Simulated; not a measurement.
Four rocksalt compounds that share partners, relaxed with r2SCAN in a plane-wave code; the fourth is withheld. Calculated for a static, non-magnetic cell.

| solid | a (Å) |
| --- | --- |
| LaSb | 6.563 |
| LaAs | 6.204 |
| LuSb | 6.079 |

Q: If bond lengths are sums of radii, what lattice constant follows for LuAs?

A: a(LuAs) ≈ a(LaAs) + a(LuSb) − a(LaSb) = 6.204 + 6.079 − 6.563 = 5.720 Å. The relaxed cell has 5.679 Å, -0.7 % from the sum: the rule is only rough here.

Q: How much does a change of partner add, in either pair?

A: LaSb → LaAs: -0.359 Å, and LuSb → LuAs: -0.400 Å; LaSb → LuSb: -0.484 Å, and LaAs → LuAs: -0.525 Å. Fixed radii would make each pair equal; they differ by 0.041 Å.

Where bands overlap the cell is a metal at that level, and these k meshes limit energies, forces and stress. Overlaps of a few tenths of an eV in semilocal functionals can be an artefact that a hybrid or GW lifts.

Run times: 12 timed runs behind this (inputs of 2 atoms) needed 1.1 to 13 s of wall time each (median 5.5 s), on 2 to 4 threads of Arm Neoverse N1 or Arm Neoverse V2 (where recorded). Some hosts were shared, so the times are rough. The program was a development build.
